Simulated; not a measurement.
Gap and volume across the chalcopyrite alloy of ZnGeP2 and CdGeP2

Calculated with an electronic-structure code (density functional theory, PAW, plane waves); no spin–orbit coupling unless a column names it. Quasirandom supercells of 64 atoms; x is the share of CdGeP2. The table shows one arrangement for each x. Cell lengths and atoms (angles held) relaxed with PBEsol at the single k point (¼, ¼, ¼) without its symmetry partners; gaps are single points at Γ of the supercell, onto which other points of the small cell's zone fold.

| x | volume per atom (Å³) | HSE06 gap (eV) |
| --- | --- | --- |
| 0.062 | 19.84 | 1.96 |
| 0.375 | 20.60 | 1.88 |
| 0.500 | 20.89 | 1.82 |
| 0.625 | 21.18 | 1.90 |
| 0.812 | 21.66 | 1.78 |
| 0.938 | 21.96 | 1.80 |

Estimate the HSE06 gap and the volume of a cell at x = 0.188.

A line between the neighbours at x = 0.062 and 0.375 gives 1.93 eV. A straight line through the volumes, 19.69 + 2.42·x, gives 20.14 Å³. The run gave 1.94 eV and 20.14 Å³ per atom.

The volume grows almost linearly with x, as expected when Zn is replaced by the larger, isovalent Cd while the Ge–P network remains. The gap narrows overall towards the Cd-rich side, in line with the known order of the two end compounds. Longer, weaker cation–P bonds probably reduce the bonding–antibonding splitting and lower the conduction-band edge.

This narrowing is not monotonic: the gap rises from x = 0.500 to 0.625 and again, slightly, from 0.812 to 0.938. Since the volume is smooth through these points, average expansion alone cannot explain the scatter. Differences in local cation order and internal strain are one possibility, uneven sampling in the relaxation another.

The close gap estimate at x = 0.188 is therefore weaker evidence for interpolation than the volume estimate. The same construction between x = 0.375 and 0.625 would clearly overestimate the gap at 0.500. Nor do the gaps locate the change from the pseudodirect edge of ZnGeP2 to the direct edge of CdGeP2, which would require transition strengths or unfolded bands.

Run times: 14 of the runs behind this (inputs of 64 atoms) took 6.2 to 23 s of wall time each (median 14 s), on one NVIDIA GB200 GPU, with 8 threads of Arm Neoverse V2. Launch command: `dft run in.yaml --threads 8 --pin off --max-ram 118750MiB --runs-dir r --events-out ev --progress --plain --backend cuda --devices 0, --max-vram 170GiB`. The hosts were shared, so the times are rough. The program was a development build.
